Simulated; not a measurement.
# A trial form of Si

Computed with an electronic-structure code, DFT PBE, scalar-relativistic, plane waves, PAW. Cutoff 420 eV, Gaussian smearing, Γ-centred meshes. Cell and atoms relax first on a coarse mesh and then on a converged one. In between, the cell is made exact in the group found at 0.06 Å. The steps can't lower the symmetry of their start. No spin polarisation.

The guess for Si was made by a generator: 4-connected net of one element (Cmcm, No. 63). Its size is a rough estimate.

```xyz
6
Lattice="2.6267 -5.6708 0.0000 2.6267 5.6708 0.0000 0.0000 0.0000 3.6619" Properties=species:S:1:pos:R:3 pbc="T T T"
Si    1.0850    2.2247    0.9155
Si    1.0850   -2.2247    2.7464
Si    4.1685    2.2247    0.9155
Si    4.1685   -2.2247    2.7464
Si    2.6267    0.6454    0.9155
Si    2.6267   -0.6454    2.7464
```

Energies count from the standard state of Si at the same level.

Task: Where does the relaxation end?

Result: The symmetry stays Cmcm (No. 63). The volume per atom grows by 21.2 %, from 18.2 to 22.0 Å³. The shortest distance goes from 2.17 Å (Si–Si) to 2.34 Å (Si–Si). The energy falls by about 0.27 eV/atom (the start's value is from the coarse mesh). Conventional cell: a = 5.744 Å, b = 11.965 Å, c = 3.847 Å. Si on a site of symmetry m is surrounded by 4 Si at 2.37–2.38 Å; Si on a site of symmetry m2m is surrounded by 4 Si at 2.34–2.37 Å.

```cif
data_structure
_symmetry_space_group_name_H-M 'Cmcm'
_symmetry_Int_Tables_number 63
_cell_length_a 5.7442
_cell_length_b 11.9655
_cell_length_c 3.8469
_cell_angle_alpha 90.000
_cell_angle_beta 90.000
_cell_angle_gamma 90.000
_cell_volume 264.41
loop_
_atom_site_label
_atom_site_type_symbol
_atom_site_symmetry_multiplicity
_atom_site_Wyckoff_symbol
_atom_site_fract_x
_atom_site_fract_y
_atom_site_fract_z
_atom_site_occupancy
Si1 Si 8 g 0.20630 0.19518 0.75000 1
Si2 Si 4 c 0.50000 0.05602 0.75000 1
```

Task: Give its energy and gap.

Result: The energy over the standard state is +0.088 eV/atom and the gap on the 8×8×10 mesh of the 6-atom cell is 0.43 eV.

It lies above the standard state, so it could only be metastable.

The last run used Gaussian smearing of 0.02 eV. Kohn–Sham gaps at this level usually fall short of measured ones. A structure relaxed within its symmetry needn't be a true minimum.

Wall times with 6 atoms in the input, where recorded: PBE single point, 3.1 s; PBE cell relaxation (2 runs), 20 to 69 s each. They ran on one thread of Arm Neoverse V2. Launch command: `dft run input.yaml --threads 1 --pin off --max-ram 2560MiB --backend cpu --events-out ev --progress --plain --runs-dir out`. This isn't a like-for-like benchmark. The hosts were shared, so the times are rough. The program was a development build.
